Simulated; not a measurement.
# C on Ti(0001): change of the work function, part 2 of 5

How does C on the top site change the work function of Ti(0001) as the layer fills?

Plane-wave DFT, PBE, built-in PAW.

So far, work function, upper face (eV): step 2 (the clean slab) 4.37.

### 3. Adsorbate added, k-mesh 4×4×1, coverage 0.111 ML

System of this step: C/Ti(0001). The cell holds 37 atoms: 36 Ti and 1 C. Its edges and angles: a = 8.850 Å, b = 8.850 Å, c = 27.281 Å, α = 90.0°, β = 90.0°, γ = 60.0°. Vacuum lies along c.

The clean slab as it ended is repeated in the plane and the adsorbate is set on one face; the cell's size fixes the coverage, and the k-mesh shrinks with it to keep the sampling density about even. Adsorbate and upper layers relax, since the dipole depends on the height.

File input.yaml:

```yaml
crystal:
  lattice:
    - [8.8500000001, 0.0, 0.0]
    - [4.425, 7.6643248235, 0.0]
    - [0.0, 0.0, 27.2812786787]
  atoms:
    - { symbol: Ti, position: [0.2222222222, 0.2222222222, 0.3298965604] }
    - { symbol: Ti, position: [0.0, 0.0, 0.415753973] }
    - { symbol: Ti, position: [0.2222222222, 0.2222222222, 0.5041040772] }
    - { symbol: Ti, position: [0.0, 0.0, 0.5835972304] }
    - { symbol: Ti, position: [0.2222222222, 0.5555555556, 0.3298965604] }
    - { symbol: Ti, position: [0.0, 0.3333333333, 0.415753973] }
    - { symbol: Ti, position: [0.2222222222, 0.5555555556, 0.5041040772] }
    - { symbol: Ti, position: [0.0, 0.3333333333, 0.5835972304] }
    - { symbol: Ti, position: [0.2222222222, 0.8888888889, 0.3298965604] }
    - { symbol: Ti, position: [0.0, 0.6666666667, 0.415753973] }
    - { symbol: Ti, position: [0.2222222222, 0.8888888889, 0.5041040772] }
    - { symbol: Ti, position: [0.0, 0.6666666667, 0.5835972304] }
    - { symbol: Ti, position: [0.5555555556, 0.2222222222, 0.3298965604] }
    - { symbol: Ti, position: [0.3333333333, 0.0, 0.415753973] }
    - { symbol: Ti, position: [0.5555555556, 0.2222222222, 0.5041040772] }
    - { symbol: Ti, position: [0.3333333333, 0.0, 0.5835972304] }
    - { symbol: Ti, position: [0.5555555556, 0.5555555556, 0.3298965604] }
    - { symbol: Ti, position: [0.3333333333, 0.3333333333, 0.415753973] }
    - { symbol: Ti, position: [0.5555555556, 0.5555555556, 0.5041040772] }
    - { symbol: Ti, position: [0.3333333333, 0.3333333333, 0.5835972304] }
    - { symbol: Ti, position: [0.5555555556, 0.8888888889, 0.3298965604] }
    - { symbol: Ti, position: [0.3333333333, 0.6666666667, 0.415753973] }
    - { symbol: Ti, position: [0.5555555556, 0.8888888889, 0.5041040772] }
    - { symbol: Ti, position: [0.3333333333, 0.6666666667, 0.5835972304] }
    - { symbol: Ti, position: [0.8888888889, 0.2222222222, 0.3298965604] }
    - { symbol: Ti, position: [0.6666666667, 0.0, 0.415753973] }
    - { symbol: Ti, position: [0.8888888889, 0.2222222222, 0.5041040772] }
    - { symbol: Ti, position: [0.6666666667, 0.0, 0.5835972304] }
    - { symbol: Ti, position: [0.8888888889, 0.5555555556, 0.3298965604] }
    - { symbol: Ti, position: [0.6666666667, 0.3333333333, 0.415753973] }
    - { symbol: Ti, position: [0.8888888889, 0.5555555556, 0.5041040772] }
    - { symbol: Ti, position: [0.6666666667, 0.3333333333, 0.5835972304] }
    - { symbol: Ti, position: [0.8888888889, 0.8888888889, 0.3298965604] }
    - { symbol: Ti, position: [0.6666666667, 0.6666666667, 0.415753973] }
    - { symbol: Ti, position: [0.8888888889, 0.8888888889, 0.5041040772] }
    - { symbol: Ti, position: [0.6666666667, 0.6666666667, 0.5835972304] }
    - { symbol: C, position: [0.0, 0.0, 0.6701034396] }
kpoints:
  mp_grid: { grid: [4, 4, 1] }
hamiltonian:
  xc: pbe
scf:
  occupations: { method: fermi_dirac, width: 0.1 }
  convergence: { dr2_threshold: 1.0e-08 }
efield:
  axis: 3
  dipole_correction: true
  ramp_position: 0.97
  ramp_width: 0.06
relax:
  f_tol: 0.02
  max_steps: 60
  constraints:
    - { sites: [0, 1, 4, 5, 8, 9, 12, 13, 16, 17, 20, 21, 24, 25, 28, 29, 32, 33] }
output:
  bader: true
  write_potential: true
  write_density: true
  volumetric_format: npy
```

Started as:

```console
$ dft run input.yaml --threads 4 --pin off --max-ram 12288MiB --backend cpu --events-out ev --progress --plain --runs-dir out
```

Numbers of over 12 decimals in the logs are rounded to 6 here.

The log of the run:

```text
[...]
Crystal: 37 atoms, lattice volume = 1850.469 Å³
Basis set: ecut = 420 eV, 36145 PW (Γ), exchange–correlation on 120×120×384 points (8 copies of the dense FFT grid, shifted against one another)
Bands: 262, of which v1, the nominal top of the filled ones, is band 218 counted from 1 (217 counted from 0)
Symmetry: 6 space group operations
[...]
k-points: 4 of 16 (time reversal used)
[...]
SCF iter   1: F=—  HF=-90218.254730 eV  |F-HF|=—  |Δ(HF+E_count)|=         —  Δρ=6.11e-3  dr2=5.22e0  ethr=1.77e-3  p=-0.313 e·Å  D=-3.06e-2 V/Å  ΔV_dip=0.83 eV  dr2_dipole=1.05e0  V_vac-E_F(+/−)=4.93/4.10 eV  ⟨swp⟩=10.8  Hψ=5190  notcnv=0
[...]
SCF iter  11: F=-90218.183238 eV  HF=-90218.183238 eV  |F-HF|=3.23e-9  |Δ(HF+E_count)|=   1.76e-8  Δρ=2.33e-7  dr2=2.37e-9  ethr=2.29e-12  p=-0.244 e·Å  D=-2.38e-2 V/Å  ΔV_dip=0.65 eV  dr2_dipole=1.29e-10  V_vac-E_F(+/−)=5.07/4.42 eV  ⟨swp⟩=12.0  Hψ=6483  notcnv=0
SCF 1 converged in 11 iterations: F = -90218.183238 eV  dr2 = 2.37e-9
[...]
relax step   1: F+E_penalty+E_count = -90218.18323812 eV  Δ(F+E_penalty+E_count) = +0.000e0 eV  max|allowed force component| = 3.409e0 eV/Å  Δτ_max = 0.0000 Å  (11 SCF iters, accepted)
[...]
SCF iter  11: F=-90219.001228 eV  HF=-90219.001228 eV  |F-HF|=1.77e-8  |Δ(HF+E_count)|=   4.92e-7  Δρ=3.87e-7  dr2=5.46e-9  ethr=2.29e-12  p=-0.225 e·Å  D=-2.20e-2 V/Å  ΔV_dip=0.60 eV  dr2_dipole=2.03e-10  V_vac-E_F(+/−)=5.02/4.42 eV  ⟨swp⟩=17.2  Hψ=10330  notcnv=0
SCF 2 converged in 11 iterations: F = -90219.001228 eV  dr2 = 5.46e-9
relax step   2: F+E_penalty+E_count = -90219.00122840 eV  Δ(F+E_penalty+E_count) = -8.180e-1 eV  max|allowed force component| = 3.069e0 eV/Å  Δτ_max = 0.1948 Å  (11 SCF iters, accepted)
[...]
SCF iter  11: F=-90219.526292 eV  HF=-90219.526292 eV  |F-HF|=1.43e-8  |Δ(HF+E_count)|=   1.12e-7  Δρ=3.31e-7  dr2=3.42e-9  ethr=2.29e-12  p=-0.183 e·Å  D=-1.79e-2 V/Å  ΔV_dip=0.49 eV  dr2_dipole=2.46e-10  V_vac-E_F(+/−)=4.90/4.41 eV  ⟨swp⟩=13.2  Hψ=9216  notcnv=0
SCF 3 converged in 11 iterations: F = -90219.526292 eV  dr2 = 3.42e-9
[...]
relax step   3: F+E_penalty+E_count = -90219.52629153 eV  Δ(F+E_penalty+E_count) = -5.251e-1 eV  max|allowed force component| = 1.279e0 eV/Å  Δτ_max = 0.1949 Å  (11 SCF iters, accepted)
[...]
relax step   4: F+E_penalty+E_count = -90219.84908193 eV  Δ(F+E_penalty+E_count) = -3.228e-1 eV  max|allowed force component| = 6.738e-1 eV/Å  Δτ_max = 0.1948 Å  (10 SCF iters, accepted)
[...]
relax step   5: F+E_penalty+E_count = -90220.11114271 eV  Δ(F+E_penalty+E_count) = -2.621e-1 eV  max|allowed force component| = 2.654e-1 eV/Å  Δτ_max = 0.1935 Å  (11 SCF iters, accepted)
[...]
relax step   6: F+E_penalty+E_count = -90220.20891212 eV  Δ(F+E_penalty+E_count) = -9.777e-2 eV  max|allowed force component| = 1.236e-1 eV/Å  Δτ_max = 0.1951 Å  (11 SCF iters, accepted)
SCF iter   1: F=—  HF=-90220.218520 eV  |F-HF|=—  |Δ(HF+E_count)|=         —  Δρ=1.09e-3  dr2=1.51e-1  ethr=2.55e-4  p=-0.034 e·Å  D=-3.33e-3 V/Å  ΔV_dip=0.09 eV  dr2_dipole=3.44e-2  V_vac-E_F(+/−)=4.50/4.41 eV  ⟨swp⟩=2.0  Hψ=1648  notcnv=0
[...]
SCF iter  10: F=-90220.213804 eV  HF=-90220.213804 eV  |F-HF|=1.53e-8  |Δ(HF+E_count)|=   1.88e-8  Δρ=2.95e-7  dr2=2.97e-9  ethr=2.29e-12  p=-0.039 e·Å  D=-3.85e-3 V/Å  ΔV_dip=0.11 eV  dr2_dipole=3.10e-10  V_vac-E_F(+/−)=4.52/4.41 eV  ⟨swp⟩=10.0  Hψ=5992  notcnv=0
SCF 7 converged in 10 iterations: F = -90220.213804 eV  dr2 = 2.97e-9
[...]
relax step   7: F+E_penalty+E_count = -90220.21380379 eV  Δ(F+E_penalty+E_count) = -4.892e-3 eV  max|allowed force component| = 1.851e-2 eV/Å  Δτ_max = 0.0180 Å  (10 SCF iters, accepted)
NSCF: frozen V_eff on 4 k-points
[...]
SCF converged after 10 iterations
Free energy (F): -90220.213804 eV
[...]
Internal energy: -90217.990451 eV  (E = F + TS)
E sigma→0 (E₀):  -90219.102127 eV
Entropy (-TS):   -2.223353 eV (-60.091 meV/atom)
Fermi energy:    1.735997 eV
Dipole field:    D = -0.003843 V/Å  (p = -0.039303 e·Å, saw-weighted, corrected)
Work function:   Φ+ = 4.5183 eV   Φ− = 4.4134 eV
[...]
--- Forces (eV/Å), atoms counted from 1 ---
  atom   1  Ti     0.03138979     0.01812290     0.61770826
  atom   2  Ti    -0.00000000    -0.00000000    -0.33081550
  atom   3  Ti    -0.01535449    -0.00886492     0.00942969
  atom   4  Ti     0.00000000    -0.00000000     0.01782720
  atom   5  Ti     0.00000000    -0.03624580     0.61770826
  atom   6  Ti     0.11747457     0.02883892    -0.73662994
  atom   7  Ti    -0.00000000     0.01772984     0.00942969
  atom   8  Ti    -0.00439277    -0.00225895     0.00647328
  atom   9  Ti    -0.04446952     0.02567449     0.52751493
  atom  10  Ti     0.03376205    -0.11615542    -0.73662994
  atom  11  Ti    -0.00402375     0.00232311    -0.00724439
  atom  12  Ti    -0.00024008     0.00493373     0.00647328
  atom  13  Ti    -0.03138979     0.01812290     0.61770826
  atom  14  Ti     0.08371252     0.08731650    -0.73662994
  atom  15  Ti     0.01535449    -0.00886492     0.00942969
  atom  16  Ti    -0.00415269    -0.00267478     0.00647328
  atom  17  Ti     0.04535576     0.02618616     0.61041727
  atom  18  Ti    -0.00000000    -0.00000000    -0.33414268
  atom  19  Ti    -0.00016639    -0.00009607     0.00629499
  atom  20  Ti     0.00000000     0.00000000    -0.01851377
  atom  21  Ti     0.00000000    -0.05237232     0.61041727
  atom  22  Ti    -0.03376205    -0.11615542    -0.73662994
  atom  23  Ti    -0.00000000     0.00019213     0.00629499
  atom  24  Ti     0.00024008     0.00493373     0.00647328
  atom  25  Ti     0.00000000    -0.05134898     0.52751493
  atom  26  Ti    -0.08371252     0.08731650    -0.73662994
  atom  27  Ti     0.00000000    -0.00464623    -0.00724439
  atom  28  Ti     0.00415269    -0.00267478     0.00647328
  atom  29  Ti    -0.04535576     0.02618616     0.61041727
  atom  30  Ti    -0.11747457     0.02883892    -0.73662994
  atom  31  Ti     0.00016639    -0.00009607     0.00629499
  atom  32  Ti     0.00439277    -0.00225895     0.00647328
  atom  33  Ti     0.04446952     0.02567449     0.52751493
  atom  34  Ti    -0.00000000    -0.00000000    -0.23036754
  atom  35  Ti     0.00402375     0.00232311    -0.00724439
  atom  36  Ti     0.00000000    -0.00000000    -0.01418579
  atom  37  C     -0.00000000     0.00000000    -0.00128700
  max |Σ_I F_I| component: 6.28e-5 eV/Å
--- Band table (eV) ---
  k-point 0: bands = [... 214 lower, 1.7640, 1.7711, 1.7744, 1.7744, 1.7998, 1.7998, 1.8277, 1.8338, ... 40 higher]
  k-point 1: bands = [... 214 lower, 1.6757, 1.6913, 1.7030, 1.7489, 1.7829, 1.7874, 1.8121, 1.8418, ... 40 higher]
  k-point 2: bands = [... 214 lower, 1.6277, 1.6629, 1.7004, 1.7325, 1.7326, 1.7519, 1.8119, 1.8346, ... 40 higher]
  k-point 3: bands = [... 214 lower, 1.6464, 1.6639, 1.6850, 1.7196, 1.7535, 1.7688, 1.7723, 1.8072, ... 40 higher]
--- Relaxed structure (7 steps of the walk, 7 accepted, 0 SCFs on fresh bases) ---
  F+E_penalty+E_count = -90220.21380379 eV   max|allowed force component| = 1.851e-2 eV/Å
  atoms:
    - { symbol: Ti, position: [0.222222, 0.222222, 0.329897] }
    - { symbol: Ti, position: [0, 0, 0.415754] }
    - { symbol: Ti, position: [0.214490, 0.214490, 0.505818] }
    - { symbol: Ti, position: [-1.748047786785625e-18, 0, 0.568274] }
    - { symbol: Ti, position: [0.222222, 0.555556, 0.329897] }
    - { symbol: Ti, position: [-2.7755575615628914e-17, 0.3333333333, 0.415754] }
    - { symbol: Ti, position: [0.214490, 0.571020, 0.505818] }
    - { symbol: Ti, position: [-0.0052983, 0.328655, 0.587768] }
    - { symbol: Ti, position: [0.222222, 0.888889, 0.329897] }
    - { symbol: Ti, position: [-1.1102230246251565e-16, 0.6666666667, 0.415754] }
    - { symbol: Ti, position: [0.246357, 0.876822, 0.499680] }
    - { symbol: Ti, position: [-0.0052983, 0.676644, 0.587768] }
    - { symbol: Ti, position: [0.555556, 0.2222222222, 0.329897] }
    - { symbol: Ti, position: [0.333333, -1.6503315231684076e-17, 0.415754] }
    - { symbol: Ti, position: [0.571020, 0.214490, 0.505818] }
    - { symbol: Ti, position: [0.328655, -0.0052983, 0.587768] }
    - { symbol: Ti, position: [0.555556, 0.555556, 0.329897] }
    - { symbol: Ti, position: [0.333333, 0.333333, 0.415754] }
    - { symbol: Ti, position: [0.548272, 0.548272, 0.505296] }
    - { symbol: Ti, position: [0.333333, 0.333333, 0.580746] }
    - { symbol: Ti, position: [0.555556, 0.888889, 0.329897] }
    - { symbol: Ti, position: [0.3333333333, 0.6666666667, 0.415754] }
    - { symbol: Ti, position: [0.548272, 0.903457, 0.505296] }
    - { symbol: Ti, position: [0.328655, 0.676644, 0.587768] }
    - { symbol: Ti, position: [0.8888888889, 0.222222, 0.329897] }
    - { symbol: Ti, position: [0.666667, -1.6503315231886025e-17, 0.415754] }
    - { symbol: Ti, position: [0.876822, 0.246357, 0.499680] }
    - { symbol: Ti, position: [0.676644, -0.0052983, 0.587768] }
    - { symbol: Ti, position: [0.888889, 0.555556, 0.329897] }
    - { symbol: Ti, position: [0.666667, 0.3333333333, 0.415754] }
    - { symbol: Ti, position: [0.903457, 0.548272, 0.505296] }
    - { symbol: Ti, position: [0.676644, 0.328655, 0.587768] }
    - { symbol: Ti, position: [0.8888888889, 0.888889, 0.329897] }
    - { symbol: Ti, position: [0.666667, 0.666667, 0.415754] }
    - { symbol: Ti, position: [0.876822, 0.876822, 0.499680] }
    - { symbol: Ti, position: [0.666667, 0.666667, 0.581106] }
    - { symbol: C, position: [-3.991250552090353e-18, 0, 0.635117] }
--- Bader charges: 37 sites ---
  site symbol  charge [e]  shift [e] shared [e]
     0     Ti     -0.0575     0.0000    -0.0648
     1     Ti      0.2058     0.0000     0.2058
     2     Ti      0.1931     0.0000     0.1926
     3     Ti      0.4273     0.0022     0.4273
     4     Ti     -0.0575     0.0000    -0.0575
     5     Ti      0.0330     0.0000     0.0314
     6     Ti      0.1931     0.0000     0.1931
     7     Ti      0.0921     0.0000     0.0921
     8     Ti     -0.0621     0.0000    -0.0621
     9     Ti      0.0289     0.0000     0.0289
    10     Ti     -0.0220     0.0001    -0.0220
    11     Ti      0.0922     0.0000     0.0922
    12     Ti     -0.0575     0.0000    -0.0575
    13     Ti      0.0330     0.0000     0.0314
    14     Ti      0.1931     0.0000     0.1931
    15     Ti      0.0921     0.0000     0.0921
    16     Ti     -0.0539     0.0000    -0.0539
    17     Ti      0.0867     0.0000     0.0867
    18     Ti     -0.0670     0.0000    -0.0670
    19     Ti     -0.0657     0.0000    -0.0657
    20     Ti     -0.0539     0.0000    -0.0539
    21     Ti      0.0245     0.0000     0.0245
    22     Ti     -0.0669     0.0000    -0.0669
    23     Ti      0.0921     0.0000     0.0921
    24     Ti     -0.0621     0.0000    -0.0621
    25     Ti      0.0290     0.0000     0.0290
    26     Ti     -0.0220     0.0001    -0.0220
    27     Ti      0.0921     0.0000     0.0921
    28     Ti     -0.0539     0.0000    -0.0539
    29     Ti      0.0245     0.0000     0.0245
    30     Ti     -0.0670     0.0000    -0.0670
    31     Ti      0.0922     0.0000     0.0922
    32     Ti     -0.0621     0.0000    -0.0621
    33     Ti      0.1688     0.0000     0.1688
    34     Ti     -0.0221     0.0001    -0.0221
    35     Ti     -0.1093     0.0000    -0.1093
    36      C     -1.2202     0.0025    -1.2202
  maxima off the nuclei: 1, with 0.0110 electrons
  on the straight line to a nucleus their density falls by 1.7e-6 of itself; PAW files or a low cutoff
  can make one that falls by little (a run on other files and one at a higher cutoff tell): if they did, read the shared
  charge, to which what the maxima have on the atom's side is counted
  estimated error of the sums over rays = 8.1e-4 e
```

It took 19 min on 4 threads of Arm Neoverse V1, shared host; peak memory 7.9 GiB; 57 min of CPU time.

Relaxation path:

```tsv
step	energy less that of the first step (eV)	largest force component (eV/Å)
1	0.0000	3.4087
2	-0.8180	3.0691
3	-1.3431	1.2792
4	-1.6658	0.6738
5	-1.9279	0.2654
6	-2.0257	0.1236
7	-2.0306	0.0185
```

The run keeps the 6 symmetry operations that it works with, so distortions that break them were not tested.

The atoms that moved most (Å):

```tsv
atom	dx	dy	dz	length
C37	0.000	0.000	-0.954	0.954
Ti4	0.000	0.000	-0.418	0.418
Ti35	-0.160	-0.092	-0.121	0.221
Ti11	0.160	-0.092	-0.121	0.221
Ti27	0.000	0.185	-0.121	0.221
Ti8	-0.068	-0.036	0.114	0.137
Ti32	0.068	-0.036	0.114	0.137
Ti28	0.065	-0.041	0.114	0.137
```

The relaxed structure:

```
Ti C
1.0
     8.85000    0.00000    0.00000
     4.42500    7.66432    0.00000
     0.00000    0.00000   27.28128
Ti C
36 1
Direct
  0.22222 0.22222 0.32990
  0.00000 0.00000 0.41575
  0.21449 0.21449 0.50582
  0.00000 0.00000 0.56827
  0.22222 0.55556 0.32990
  0.00000 0.33333 0.41575
  0.21449 0.57102 0.50582
  0.99470 0.32865 0.58777
  0.22222 0.88889 0.32990
  0.00000 0.66667 0.41575
  0.24636 0.87682 0.49968
  0.99470 0.67664 0.58777
  0.55556 0.22222 0.32990
  0.33333 0.00000 0.41575
  0.57102 0.21449 0.50582
  0.32865 0.99470 0.58777
  0.55556 0.55556 0.32990
  0.33333 0.33333 0.41575
  0.54827 0.54827 0.50530
  0.33333 0.33333 0.58075
  0.55556 0.88889 0.32990
  0.33333 0.66667 0.41575
  0.54827 0.90346 0.50530
  0.32865 0.67664 0.58777
  0.88889 0.22222 0.32990
  0.66667 0.00000 0.41575
  0.87682 0.24636 0.49968
  0.67664 0.99470 0.58777
  0.88889 0.55556 0.32990
  0.66667 0.33333 0.41575
  0.90346 0.54827 0.50530
  0.67664 0.32865 0.58777
  0.88889 0.88889 0.32990
  0.66667 0.66667 0.41575
  0.87682 0.87682 0.49968
  0.66667 0.66667 0.58111
  0.00000 0.00000 0.63512
```

Numbers from this step:

```
energy at zero smearing        : -90219.1021 eV
work function, upper face      : 4.518 eV
work function, lower face      : 4.413 eV
dipole along the normal        : -0.03930 e·Å
step between the vacuum levels : 0.1049 eV
```

Running mean over 2.342 Å of the planar mean; the ramp of the sawtooth is left out. Electron's electrostatic potential energy less the Fermi level against z:

z (Å), electron's electrostatic potential energy less the Fermi level (eV) and a bar from the least value:
```
      3.5       4.41 ##############################
      4.0       4.41 ##############################
      4.5       4.41 ##############################
      5.0       4.39 ##############################
      5.5       4.35 ##############################
      6.0       4.23 #############################
      6.5       3.88 ############################
      7.0       2.88 ##########################
      7.5       0.38 ####################
      8.0      -3.13 ###########
      8.5      -5.87 ####
      9.0      -6.73 ##
      9.5      -6.70 ##
     10.0      -6.59 ##
     10.5      -6.56 ##
     11.0      -6.58 ##
     11.5      -6.57 ##
     12.0      -6.43 ##
     12.5      -6.30 ###
     13.0      -6.35 ###
     13.5      -6.58 ##
     14.0      -6.94 #
     14.5      -7.37 
     15.0      -7.39 
     15.5      -7.06 #
     16.0      -6.78 ##
     16.5      -5.86 ####
     17.0      -3.13 ###########
     17.5       0.21 ###################
     18.0       2.54 #########################
     18.5       3.68 ############################
     19.0       4.26 #############################
     19.5       4.44 ##############################
     20.0       4.50 ##############################
     20.5       4.51 ##############################
     21.0       4.52 ##############################
     21.5       4.52 ##############################
     22.0       4.52 ##############################
     22.5       4.52 ##############################
     23.0       4.52 ##############################
     23.5       4.52 ##############################
     24.0       4.52 ##############################
```

The relaxation took 7 steps and lowered the energy by 2.0 eV; the largest force on the free atoms ends at 0.019 eV/Å.

The covered face has 4.52 eV, +0.15 eV against the clean one; the bare back face has moved by -0.01 eV, a measure of how thin the slab is.

(Continued in part 3 of 5.)

[Logs are printed without paths, hosts, clocks, repeated set-up lines and the standing remarks that a program may print on its own settings, such as how far it seeks lower states.]

[Hosts, paths, dates, database ids (printed as entryN), source tags and the programs' standing remarks are cut or masked in the printed files.]

[Maps of the electrostatic potential energy from the program leave out the sawtooth potential of an applied field or a dipole correction, so their vacuum need not be flat; planar profiles and work functions include it.]
